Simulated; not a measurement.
Crystal: MgSe.

```
Mg Se
1.0
     3.05410    0.00000    0.00000
     0.00000    3.11211    0.00000
     0.00000    0.00000    4.87711
Mg Se
1 1
Cartesian
  0.0000 0.0000 0.0000
  0.0000 1.5561 2.4386
```

The cell was built by a generator and needn't be a form met in nature.

| Item | Value |
| --- | --- |
| Program | unnamed code |
| Task | relaxation of cell and atoms |
| Functional | BLYP |
| Dispersion | D4 |
| Potentials or basis | built-in PAW |
| Cutoff | 420 eV (not typed: the program's choice for these potentials) |
| k mesh | 9 × 9 × 6 |
| Occupations | fermi-dirac, width 0.05 eV |
| Spin | no spin polarisation |

At the start: volume 23.18 Å³/atom.

Where does the relaxation end?

It ends after 18 steps and the volume is 29.33 Å³/atom (+26.5 %); space group P4/mmm (No. 123, to 0.05 Å).

Step by step:
| step | energy change (eV) | largest force (eV/Å) | volume (Å³) |
| --- | --- | --- | --- |
| 1 | 0.0000 | 0.0000 | 46.36 |
| 2 | -0.1944 | 0.0000 | 46.09 |
| 3 | -0.4600 | 0.0000 | 45.64 |
| 4 | -0.7636 | 0.0000 | 45.21 |
| 5 | -1.0649 | 0.0000 | 45.72 |
| 6 | -1.2574 | 0.0000 | 45.85 |
| 7 | -1.3724 | 0.0000 | 47.74 |
| 8 | -1.4484 | 0.0000 | 48.98 |
| 9 | -1.4894 | 0.0000 | 51.19 |
| 10 | -1.4962 | 0.0000 | 52.87 |
| 11 | -1.4966 | 0.0000 | 52.55 |
| 12 | -1.5421 | 0.0000 | 52.55 |
| 13 | -1.5642 | 0.0000 | 54.45 |
| 14 | -1.5769 | 0.0000 | 56.70 |
| 15 | -1.5795 | 0.0000 | 58.01 |
| 16 | -1.5799 | 0.0000 | 58.51 |
| 17 | -1.5800 | 0.0000 | 58.65 |
| 18 | -1.5806 | 0.0000 | 58.65 |

Final structure:
```cif
data_structure
_symmetry_space_group_name_H-M 'P 1'
_symmetry_Int_Tables_number 1
_cell_length_a 4.3511
_cell_length_b 3.6703
_cell_length_c 3.6725
_cell_angle_alpha 90.000
_cell_angle_beta 90.000
_cell_angle_gamma 90.000
_cell_volume 58.65
loop_
_atom_site_label
_atom_site_type_symbol
_atom_site_fract_x
_atom_site_fract_y
_atom_site_fract_z
_atom_site_occupancy
Mg1 Mg 0.00000 0.00000 0.00000 1
Se1 Se 0.00000 0.50000 0.50000 1
```

Caveat: the volume moved by over 15 %; the plane-wave basis is chosen anew once the cell has moved, so the energies of steps on either side of that aren't comparable; the PAW data sets come from PBE, with cores solved anew for the run's functional, which leaves a small shift of forces and pressure.

Cost: the BLYP+D4 cell relaxation behind this (2 atoms in its input) took 57 s (wall time) on 2 threads of Intel Xeon Platinum 8488C (Sapphire Rapids), with a peak memory of 0.48 GiB. The command was `dft run input.yaml --threads 2 --pin off --max-ram 5632MiB --backend cpu --events-out ev --progress --plain --runs-dir out`. The host was shared, so the time is rough. The program was a development build.
